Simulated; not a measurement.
All cells below were computed with r2SCAN (plane-wave PAW, no spin polarisation, atoms fixed as given).

Problem. Rank them by pressure, from most stretched to most compressed.
A.
Ca2H3Br (500 eV, 7×7×4 mesh on the cell that ran, as a rule the primitive one, fermi-dirac 0.1 eV)
```cif
data_structure
_symmetry_space_group_name_H-M 'P-3m1'
_symmetry_Int_Tables_number 164
_cell_length_a 4.1307
_cell_length_b 4.1307
_cell_length_c 7.0047
_cell_angle_alpha 90.000
_cell_angle_beta 90.000
_cell_angle_gamma 120.000
_cell_volume 103.51
loop_
_atom_site_label
_atom_site_type_symbol
_atom_site_symmetry_multiplicity
_atom_site_Wyckoff_symbol
_atom_site_fract_x
_atom_site_fract_y
_atom_site_fract_z
_atom_site_occupancy
Br1 Br 1 b 0.00000 0.00000 0.50000 1
H1 H 2 d 0.33333 0.66667 0.14550 1
H2 H 1 a 0.00000 0.00000 0.00000 1
Ca1 Ca 2 d 0.33333 0.66667 0.80057 1
```
B.
BaHgBi (500 eV, 4×5×2 mesh on the cell that ran, as a rule the primitive one, fermi-dirac 0.1 eV)
```
Hg Bi Ba
1.0
     4.98852   -0.07743    0.16886
    -2.56131    4.14842   -0.02165
     0.33721    0.14477    9.92473
Hg Bi Ba
2 2 2
Direct
  0.31701 0.65720 0.76354
  0.69436 0.34819 0.24961
  0.33902 0.65939 0.25127
  0.69130 0.35797 0.74951
  0.95279 0.96226 0.01378
  0.99013 0.01088 0.48738
```
C.
TlPt (500 eV, 10×10×8 mesh on the cell that ran, as a rule the primitive one, fermi-dirac 0.1 eV)
Space group P4/mmm (No. 123). a = 3.413 Å, b = 3.413 Å, c = 4.021 Å, α = 90.00°, β = 90.00°, γ = 90.00°
```json
{"atom": "Pt", "site": "1a", "symmetry": "4/mmm", "x": "0.0000", "y": "0.0000", "z": "0.0000"}
{"atom": "Tl", "site": "1d", "symmetry": "4/mmm", "x": "0.5000", "y": "0.5000", "z": "0.5000"}
```

Solution. C (-13.0 GPa), A (-5.3 GPa), B (5.0 GPa).

Origins: Ca2H3Br, a known structure type with other elements, at an estimated volume; TlPt, a known structure type with other elements, at an estimated volume; BaHgBi, a known structure type with other elements, at an estimated volume. Caveats for one or more cells: the k mesh is coarse if the cell is a metal.

Timing: 3 timed runs behind this (inputs of 2 to 6 atoms) took 25 to 47 s of wall time each, on one thread (processor not recorded). The program was a development build.
